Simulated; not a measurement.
**Two states of NaTiF2**

```yaml
crystal:
  lattice:
    - [1.55299, 2.63707, -0.00107]
    - [-1.55842, 2.64020, 0.00695]
    - [-1.57246, 0.88782, 6.19572]
  atoms:
    - { symbol: Ti, position: [0.00180, 0.99760, 0.00303] }
    - { symbol: Na, position: [0.47828, 0.98728, 0.51647] }
    - { symbol: F, position: [0.23116, 0.45742, 0.81215] }
    - { symbol: F, position: [0.72958, 0.57244, 0.18379] }
```

Method: PBE, with U_eff = 3.24 eV on Ti d (all-electron-ortho-atomic projectors); PAW, plane waves to 420 eV, 7×7×3 Γ-centred mesh, tetrahedron occupations, atoms fixed.

State A: no moments (no spin polarisation). State B: Ti1 up (collinear spin).

Which state is lower, and how do they differ?

State B is lower by 307.7 meV an atom at zero smearing.

```tsv
state	free energy (meV/atom)	largest moment in a small sphere (μB)	net moment (μB/cell)	gap on mesh (eV)	pressure (GPa)	largest force (eV/Å)
A	307.7	0.00	0.00	metal	17.5	1.35
B	0.0	1.44	2.39	metal	21.5	1.48
```

Origin: a cell with some sites substituted, so it need not be a known compound. Caveats: empty levels are not fully converged; the k mesh is coarse if the cell is a metal; atoms or cell far from equilibrium; forces and stress under tetrahedra may miss the slope of the energy; odd electron count without spin polarisation, so a magnetic state may lie lower.

Cost: of two timed runs behind this (inputs of 4 atoms), the shorter took 32 s of wall time and the longer 35 s, on one thread (processor not recorded). The program was a development build.
